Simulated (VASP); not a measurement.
RbCl in VASP 6.6.1, single-point calculation

INCAR

```
LWAVE = .FALSE.
LASPH = .TRUE.
LREAL = .FALSE.
PREC = High
ALGO = Normal
ISMEAR = 0
NELM = 60
MAXMIX = 40
IBRION = -1
NSW = 0
ISIF = 2
LCHARG = .FALSE.
METAGGA = R2SCAN
EDIFF = 1E-7
SIGMA = 0.01
NBANDS = 15
ENCUT = 520
```

KPOINTS

```
KPOINTS created by Atomic Simulation Environment
0
Gamma
6 6 6
0 0 0
```

POSCAR

```
Rb Cl
 1.0000000000000000
     0.0000000000000000    3.3058128383003114    3.3058128383003114
     3.3058128383003114    0.0000000000000000    3.3058128383003114
     3.3058128383003114    3.3058128383003114    0.0000000000000000
 Rb  Cl
   1   1
Cartesian
 -0.0000000000000000 -0.0000000000000000  0.0000000000000000
  3.3058128383003109  3.3058128383003109  3.3058128383003109
```

The recommended PBE PAW datasets give the neutral cell 16 valence electrons.

Command

```
mpirun -np 1 vasp_std
```

How does this run end, and what does it give?

It converged. Results: gap between bands v and c on the k mesh 5.56 eV; least direct gap on the k mesh 5.56 eV; pressure 0.0 GPa. Band v is the last that the valence electrons fill when counted band by band, and c is the next.

OSZICAR

```
N       E                     dE             d eps       ncg     rms          rms(c)
DAV:   1     0.590664693147E+02    0.59066E+02   -0.70346E+03   480   0.950E+02
DAV:   2    -0.234247823021E+02   -0.82491E+02   -0.75248E+02   719   0.171E+02
DAV:   3    -0.292311588137E+02   -0.58064E+01   -0.57669E+01   634   0.457E+01
DAV:   4    -0.293892210841E+02   -0.15806E+00   -0.15801E+00   724   0.755E+00
DAV:   5    -0.293907073374E+02   -0.14863E-02   -0.14862E-02   635   0.736E-01    0.274E+00
DAV:   6    -0.244091159119E+02    0.49816E+01   -0.11610E+00   762   0.706E+00    0.265E+00
DAV:   7    -0.243650635437E+02    0.44052E-01   -0.25063E-01   620   0.284E+00    0.146E+00
DAV:   8    -0.243778221868E+02   -0.12759E-01   -0.17295E-02   550   0.940E-01    0.575E-01
DAV:   9    -0.243842871840E+02   -0.64650E-02   -0.92882E-03   529   0.706E-01    0.163E-01
DAV:  10    -0.243850352865E+02   -0.74810E-03   -0.98198E-04   613   0.208E-01    0.502E-02
DAV:  11    -0.243851651050E+02   -0.12982E-03   -0.17520E-04   522   0.109E-01    0.158E-02
DAV:  12    -0.243851676538E+02   -0.25487E-05   -0.81242E-06   669   0.218E-02    0.841E-03
DAV:  13    -0.243851681523E+02   -0.49849E-06   -0.17626E-06   529   0.109E-02    0.870E-04
DAV:  14    -0.243851680833E+02    0.68969E-07   -0.11471E-07   615   0.261E-03
   1 F= -.24385168E+02 E0= -.24385168E+02  d E =-.781308E-13
```

On sound settings r²SCAN gives a gap of 5.56 eV on its mesh and a pressure of 0.0 GPa for the intended cell.

Cost: the VASP run behind this (2 atoms in its input) took 50 s of wall time on one MPI rank of Intel Xeon Platinum 8488C. The host was shared, so the time is rough.
